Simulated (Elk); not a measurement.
## Band table of Bi (fcc type), speed of light × 100

```
CELL_PARAMETERS angstrom
0.00000 2.51984 2.51984
2.51984 0.00000 2.51984
2.51984 2.51984 0.00000
ATOMIC_POSITIONS crystal
Bi 0.00000 0.00000 0.00000
```

The cell is a prototype at a set volume, not relaxed; it needn't be the stable phase.

All numbers are PBE results (non-relativistic) from Elk 11.2.3 (with local patches), with a Γ-centred 15×15×15 k mesh, Fermi–Dirac smearing of 0.082 eV, R·Kmax = 7.5, lmax = 8, sphere radii Bi 2.60 bohr, no spin polarisation. Methods: all-electron APW+lo with Dirac cores.

This run: fcc, speed of light scaled by 100.

The speed of light is scaled for the sake of the experiment: × 100 is the non-relativistic limit, where spin–orbit splittings vanish.

Elk's basis wasn't converged run by run.

Path points, in fractions of the reciprocal vectors: Γ (0.000, 0.000, 0.000), X (0.500, 0.000, 0.500), U (0.625, 0.250, 0.625), K (0.375, 0.375, 0.750), L (0.500, 0.500, 0.500), W (0.500, 0.250, 0.750). The distance column jumps between branches of the path. Levels in eV from the Fermi level; bands 6 to 11, counted from the lowest band of the run. The gap is zero.

```
# k(1/Å) point b6 b7 b8 b9 b10 b11
0.000 Γ -11.51 5.01 5.01 5.01 8.53 9.48
0.178 - -11.39 4.47 4.47 4.57 7.60 10.19
0.356 - -11.01 3.41 3.41 3.50 6.53 8.71
0.534 - -10.39 2.02 2.34 2.34 5.66 6.75
0.712 - -9.53 0.24 1.43 1.43 4.99 5.39
0.891 - -8.43 -1.67 0.75 0.75 4.52 4.55
1.069 - -7.14 -3.50 0.33 0.33 4.10 4.24
1.247 X -6.13 -4.70 0.19 0.19 3.96 4.15
1.394 - -6.10 -4.61 -0.55 0.28 4.11 5.00
1.541 - -6.06 -4.32 -1.83 0.55 4.30 6.89
1.688 U -6.16 -3.85 -2.86 0.99 4.63 9.13
2.451 K -6.16 -3.85 -2.86 0.99 4.63 9.13
2.616 - -6.79 -3.20 -3.12 1.66 5.16 11.84
2.782 - -7.82 -2.72 -2.17 2.49 5.87 11.67
2.947 - -8.88 -1.78 -1.03 3.41 6.77 10.37
3.112 - -9.81 -0.53 0.28 4.26 7.85 9.29
3.277 - -10.55 0.96 1.72 4.84 8.46 9.13
3.443 - -11.08 2.61 3.21 5.05 7.95 9.76
3.608 - -11.40 4.19 4.49 5.04 7.96 9.55
3.773 Γ -11.51 5.01 5.01 5.01 8.53 9.48
3.953 - -11.38 3.85 4.84 4.84 7.94 9.78
4.133 - -11.00 1.63 4.44 4.44 7.66 10.29
4.313 - -10.37 -0.66 4.00 4.00 7.57 9.77
4.493 - -9.51 -2.77 3.64 3.64 7.60 9.09
4.673 - -8.48 -4.56 3.40 3.40 7.78 8.61
4.853 L -7.79 -5.50 3.32 3.32 8.10 8.11
5.000 - -7.72 -5.41 2.62 3.08 7.14 8.38
5.147 - -7.49 -5.15 1.22 2.33 6.68 8.57
5.294 - -7.13 -4.72 -0.25 1.25 6.82 8.83
5.441 - -6.65 -4.14 -1.58 0.10 7.33 9.20
5.588 - -6.14 -3.47 -2.61 -0.94 8.07 9.62
5.735 W -5.88 -3.05 -3.05 -1.49 8.63 9.87
5.891 - -5.92 -3.76 -2.18 -1.30 7.51 7.90
6.046 - -6.01 -4.28 -1.21 -0.79 5.88 6.15
6.202 - -6.10 -4.59 -0.27 -0.16 4.54 4.76
6.358 X -6.13 -4.70 0.19 0.19 3.96 4.15
```

Run time: the Elk run behind this took 41 s of wall time on one thread of Arm Neoverse V1. Launch command: `OMP_NUM_THREADS=1 elk`. The host was shared with other jobs, which can slow a run.
